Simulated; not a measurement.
Input

```yaml
crystal:
  lattice:
    - [2.4173865228, 0.0, 0.0]
    - [-1.2086932614, 2.0935181395, 0.0]
    - [0.0, 0.0, 3.9727669544]
  atoms:
    - { symbol: Ni, position: [0.3333333333, 0.6666666667, 0.25], spin: 0.629 }
    - { symbol: Ni, position: [0.6666666667, 0.3333333333, 0.75], spin: 0.629 }
hamiltonian:
  xc: lda
  pseudopotentials:
    kind: paw
    paw:
      Ni: "pseudopotentials/Ni.paw"
basis:
  ecutwfc: 420
  fft_grid_basis: typed
kpoints:
  mp_grid: { grid: [17, 17, 9], shift: [0, 0, 0] }
magnetization:
  spin_polarized: true
scf:
  occupations: { method: fermi_dirac, width: 0.05 }
  lower_state_search: "off"
output:
  stress: true
```

and its output:

```
Warning: the record states the generating functional pbe (its physics header spells it `PBE`), which answers neither for hamiltonian.xc's functional nor for the lda family's — results may be inconsistent (PPs are generated against a specific XC)
Engine: dft, x86_64-unknown-linux-gnu
Pseudopotentials: kind: paw
Pseudopotential: Ni, paw, valence charge 18, recommended cutoff 420 eV (normal) 
Functional definition: SPW92
  exchange = slater_x
  correlation = pw_c
Crystal: 2 atoms, lattice volume = 20.106 Å³
Basis set: ecut = 420 eV, 379 PW (Γ)
Bands: 23, of which v1, the nominal top of the filled ones, is band 18 counted from 1 (17 counted from 0)
Symmetry: 24 space group operations
Space group: P63/mmc (ITA 194), of the structure as read, at distance tolerance 2.7e-5 Å
Magnetic group: BNS 194.263 (UNI 1493), of the structure as read, at distance tolerance 2.7e-5 Å
k-points: 165 of 2601
Non-local potential: Ni, projectors of the file, l = 0: 3, l = 1: 2, l = 2: 3, l = 3: 1
PAW form: soft (Blöchl's): semilocal exchange-correlation on the pseudo side does not see the compensation charge
PAW frozen core: Ni, regenerated for the run's functional, and the local potential with it (the file was generated under x = pbe(κ = 0.804, μ = 0.2195149727645171), c = pbe(β = 0.06672455060314922))
PAW one-centre angular grid: Ni, 590 points (default); XC on 64 Gauss nodes
Initial density: superposition of atomic densities (chi_scale 0.1, normalization cell)
Starting moments: Σ|m| = 1.258 μB on 2 of 2 sites
Initial wavefunctions: pseudopotential atomic-orbital guess
Functional: x = slater, c = lda
iter 1 solved again at ethr=7.05e-5 eV; its pass at ethr=3.10e-3 eV (dr2=2.54e-2 eV) is discarded
SCF iter   1: F=—  HF=-11546.706630 eV  |F-HF|=—  |Δ(HF+E_count)|=         —  Δρ=1.99e-2 (↑9.15e-3 ↓1.99e-2)  dr2=2.56e-2  dr2_m=3.27e-2  M=1.178 μB ∫|m|=1.219 μB  β_m=1.00  ethr=7.05e-5  ⟨swp⟩=1.1  Hψ=38452  notcnv=0
SCF iter   2: F=—  HF=-11546.696404 eV  |F-HF|=—  |Δ(HF+E_count)|=   1.02e-2  Δρ=7.56e-3 (↑7.56e-3 ↓4.54e-3)  dr2=1.24e-2  dr2_m=1.14e-3  M=1.164 μB ∫|m|=1.248 μB  β_m=1.00  ethr=7.05e-5  ⟨swp⟩=2.1  Hψ=13677  notcnv=0
SCF iter   3: F=—  HF=-11546.703751 eV  |F-HF|=—  |Δ(HF+E_count)|=   7.35e-3  Δρ=5.35e-3 (↑5.35e-3 ↓3.17e-3)  dr2=6.34e-3  dr2_m=4.82e-4  M=1.172 μB ∫|m|=1.267 μB  β_m=1.00  ethr=3.45e-5  ⟨swp⟩=2.2  Hψ=10100  notcnv=0
SCF iter   4: F=—  HF=-11546.711599 eV  |F-HF|=—  |Δ(HF+E_count)|=   7.85e-3  Δρ=2.73e-3 (↑2.73e-3 ↓1.16e-3)  dr2=1.67e-3  dr2_m=1.29e-4  M=1.177 μB ∫|m|=1.277 μB  β_m=1.00  ethr=1.76e-5  ⟨swp⟩=2.0  Hψ=14645  notcnv=0
SCF iter   5: F=—  HF=-11546.714808 eV  |F-HF|=—  |Δ(HF+E_count)|=   3.21e-3  Δρ=2.17e-3 (↑2.17e-3 ↓5.04e-4)  dr2=7.37e-4  dr2_m=1.54e-4  M=1.185 μB ∫|m|=1.287 μB  β_m=1.00  ethr=4.63e-6  ⟨swp⟩=1.0  Hψ=7590  notcnv=0
SCF iter   6: F=—  HF=-11546.716560 eV  |F-HF|=—  |Δ(HF+E_count)|=   1.75e-3  Δρ=1.18e-3 (↑1.18e-3 ↓4.29e-4)  dr2=8.76e-5  dr2_m=1.04e-4  M=1.192 μB ∫|m|=1.296 μB  β_m=1.00  ethr=2.05e-6  ⟨swp⟩=1.0  Hψ=7590  notcnv=0
SCF iter   7: F=—  HF=-11546.717520 eV  |F-HF|=—  |Δ(HF+E_count)|=   9.60e-4  Δρ=6.39e-4 (↑6.39e-4 ↓6.02e-4)  dr2=1.11e-6  dr2_m=6.92e-5  M=1.197 μB ∫|m|=1.303 μB  β_m=1.00  ethr=2.43e-7  ⟨swp⟩=2.0  Hψ=10784  notcnv=0
SCF iter   8: F=—  HF=-11546.718127 eV  |F-HF|=—  |Δ(HF+E_count)|=   6.07e-4  Δρ=5.44e-4 (↑4.39e-4 ↓5.44e-4)  dr2=1.47e-6  dr2_m=4.43e-5  M=1.202 μB ∫|m|=1.309 μB  β_m=1.00  ethr=3.09e-9  ⟨swp⟩=2.3  Hψ=14309  notcnv=0
SCF iter   9: F=—  HF=-11546.718528 eV  |F-HF|=—  |Δ(HF+E_count)|=   4.01e-4  Δρ=4.16e-4 (↑3.85e-4 ↓4.16e-4)  dr2=2.03e-7  dr2_m=2.94e-5  M=1.205 μB ∫|m|=1.314 μB  β_m=1.00  ethr=3.09e-9  ⟨swp⟩=2.0  Hψ=13686  notcnv=0
SCF iter  10: F=—  HF=-11546.718787 eV  |F-HF|=—  |Δ(HF+E_count)|=   2.59e-4  Δρ=3.46e-4 (↑3.46e-4 ↓3.09e-4)  dr2=1.32e-7  dr2_m=1.97e-5  M=1.208 μB ∫|m|=1.318 μB  β_m=0.30  ethr=2.78e-10  ⟨swp⟩=5.0  Hψ=32309  notcnv=0
Mixer restart at iter 10: flushing history
spin-set hold released at iteration 10 (site moments contracting): the magnetisation degrees of freedom join the quasi-Newton model from the next iteration; the mixer history was flushed
SCF iter  11: F=—  HF=-11546.719007 eV  |F-HF|=—  |Δ(HF+E_count)|=   2.20e-4  Δρ=5.00e-4 (↑4.74e-4 ↓5.00e-4)  dr2=1.12e-7  dr2_m=4.37e-5  M=1.211 μB ∫|m|=1.321 μB  β_m=0.49  ethr=2.78e-10  ⟨swp⟩=5.0  Hψ=31631  notcnv=0
SCF iter  12: F=—  HF=-11546.719263 eV  |F-HF|=—  |Δ(HF+E_count)|=   2.56e-4  Δρ=6.46e-4 (↑6.46e-4 ↓3.04e-4)  dr2=1.28e-5  dr2_m=4.13e-5  M=1.218 μB ∫|m|=1.330 μB  β_m=0.76  ethr=2.78e-10  ⟨swp⟩=5.7  Hψ=33929  notcnv=0
SCF iter  13: F=—  HF=-11546.719346 eV  |F-HF|=—  |Δ(HF+E_count)|=   8.29e-5  Δρ=1.13e-3 (↑6.47e-4 ↓1.13e-3)  dr2=3.32e-4  dr2_m=1.16e-5  M=1.223 μB ∫|m|=1.337 μB  β_m=0.52  ethr=3.11e-10  ⟨swp⟩=3.9  Hψ=22151  notcnv=0  recentre
iter 14 did not close the SCF: its close was put off for a magnetic moment that had not settled (scf_convergence_deferred on its scf_iter line)
SCF iter  14: F=-11546.719273 eV  HF=-11546.719273 eV  |F-HF|=7.26e-9  |Δ(HF+E_count)|=   7.33e-5  Δρ=9.57e-6 (↑9.57e-6 ↓8.54e-6)  dr2=6.07e-9  dr2_m=1.25e-8  M=1.222 μB ∫|m|=1.336 μB  β_m=0.61  ethr=2.78e-10  ⟨swp⟩=3.0  Hψ=40307  notcnv=0
SCF iter  15: F=-11546.719273 eV  HF=-11546.719273 eV  |F-HF|=1.24e-9  |Δ(HF+E_count)|=   8.96e-9  Δρ=3.86e-6 (↑3.18e-6 ↓3.86e-6)  dr2=6.32e-10  dr2_m=1.94e-9  M=1.222 μB ∫|m|=1.336 μB  ethr=1.69e-11  ⟨swp⟩=1.7  Hψ=22303  notcnv=0
SCF 1 converged in 15 iterations: F = -11546.719273 eV  dr2 = 6.32e-10
SCF converged after 15 iterations
Magnetization: 1.2222 μB (18.6111 up, 17.3889 down)
Absolute magnetization: 1.3377 μB (∫|ρ↑−ρ↓|, with the PAW one-centre terms)
Spin contamination: 0.0075 ħ² per cell (⟨S²⟩ above its minimum at these occupations)
Per-site moments (μB) at R_I (Å): [(0.6366787158656716, 0.997171940652397), (0.6366787158656717, 0.997171940652397)]
Free energy (F): -11546.719273 eV
Harris-Foulkes:  -11546.719273 eV  (|F-HF|=1.24e-9)
Internal energy: -11546.686183 eV  (E = F + TS)
E sigma→0 (E₀):  -11546.702728 eV
Entropy (-TS):   -0.033090 eV (-16.545 meV/atom)
Fermi energy:    19.611924 eV
--- Per-component energies (eV) ---
  E_band       = -515.053644
  E_kinetic    = 568.972981
  E_local      = -6616.354844  (includes V_loc(G=0)·N_el)
  E_nonlocal   = 1275.897364
  E_hartree    = 2762.666079
  E_xc         = -170.817479
  E_vxc        = -221.158776  (∫ρ·V_xc dr)
  E_paw        = -3124.497778  (= ΣΔE_a)
  E_vpaw       = -1047.741211  (= ΣTr[D̂ρ^β])
  E_aug_tail   = 0.001144  (compensation charges beyond the density's cutoff)
  E_ewald      = -6243.421891
  E_core_change = 0.868241  (= ΣΔE_core)
  E_smearing   = -0.033090  (= −TS)
  E_closure    = -0.000000  (closes the sum)
  Σ components = -11546.719273   (vs F -11546.719273, Δ=0.00e0)
--- Stress (GPa, compression-positive) ---
        0.505710       0.000000      -0.000000
       -0.000000       0.505710      -0.000000
       -0.000000      -0.000000      -0.070558
  P = ⅓ Tr σ = 0.3136 GPa (3.136 kbar)
```

The run behind this (2 atoms in its input) needed 4 s of wall time on 2 threads (processor not recorded). The program was a development build.
